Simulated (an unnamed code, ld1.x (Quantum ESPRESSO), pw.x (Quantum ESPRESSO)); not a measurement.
**magnesium (Mg) (diamond): variants of one ultrasoft potential in the solid**

ld1.x (Quantum ESPRESSO) 7.5 input, shortened:

```
&input
   title='Mg', zed=12., rel=1, dft='PBESOL', iswitch=3,
   config='[Ne] 3s1.5 3p0 3d-2'
 /
 &inputp
   pseudotype=3, tm=.true., lloc=-1, rcloc=3.75,
   nlcc=.true., new_core_ps=.true., rcore=1.80,
   which_augfun='PSQ', rmatch_augfun_nc=.true.
 /
6
3S  1  0   1.50   0.00  2.15  2.65  0.0
3S  1  0   0.00  -0.20  2.15  2.65  0.0
3P  2  1   0.00   0.00  2.60  3.50  0.0
3P  2  1   0.00   0.50  2.60  3.50  0.0
3D  3  2  -2.00   0.10  3.30  4.00  0.0
3D  3  2  -2.00   1.70  3.30  4.00  0.0
 &test
   configts(1)='3s1.5 3p0'
 /
```

Crystal test: diamond Mg in pw.x 7.5, no spin, 8³ k-points, Fermi–Dirac smearing 0.01 Ry, cutoffs set for each file from its atomic test. The reference is all-electron LAPW (unnamed code) with the same functional, mesh and smearing; V0 and B0 come from Birch–Murnaghan fits to the pressures at five volumes. Errors are pseudo minus all-electron; Δ is the rms difference of the E(V) curves that follow from these fits, minima aligned, over ±6 % about the mean V0. Mesh and smearing are coarse, so the numbers serve the comparison and aren't converged zero-temperature values; the lattice is a test structure that the element need not adopt.

All-electron: a0 = 6.780 Å (V0 = 38.96 Å³/atom), B0 = 11.9 GPa.

Base: The largest radius (4.00 bohr) exceeds half the bond length (2.77 bohr), so the spheres overlap, which is one possible source of error among others. This is a poor potential for the solid.

```csv
change,cutoffs (Ry),pw.x,a0 (Å),a0 error (%),B0 error (%),Δ (meV/atom),mean pressure error (GPa)
base,40/320,converged,6.829,+0.72,+0.8,2.2,+0.27
"reference 3s2 3p0; removed wave 3d channel at 1.7 Ry: rcut 3.30, rcutus 4.00 bohr",40/320,failed (cdiaghg: S matrix not positive definite),–,–,–,–,–
"core [He], valence charge 10; reference 2s2 2p6 3s0 3p0; waves now 2s (bound): rcut 1.05, rcutus 1.15 bohr; 3s (bound): rcut 1.05, rcutus 1.15 bohr; 2p (bound): rcut 1.10, rcutus 1.25 bohr; 3p (bound): rcut 1.10, rcutus 1.25 bohr; 3d channel at 0.1 Ry: rcut 1.15, rcutus 1.20 bohr; local potential all-electron potential smoothed inside 1.00 bohr (lloc = -1); core correction a·sin(br)/r model core inside 0.80 bohr",110/880,failed (cdiaghg: S matrix not positive definite),–,–,–,–,–
local potential all-electron potential smoothed inside 2.45 bohr (lloc = -1),40/320,converged,6.825,+0.67,+3.4,2.1,+0.26
core correction Bessel-smoothed model core inside 2.52 bohr,40/320,converged,6.848,+1.00,+0.0,3.1,+0.39
"wave 3p channel at 0.5 Ry: rcut 2.60, rcutus 3.50 bohr becomes 3p channel at -0.08 Ry: rcut 2.60, rcutus 3.50 bohr",40/320,converged,6.829,+0.73,+0.9,2.3,+0.28
```

Cost: 6 of the runs behind this took 1.1 to 2.4 s of wall time each (median 1.1 s), on one thread of Arm Neoverse V1. The hosts were shared with other jobs, which can slow a run.
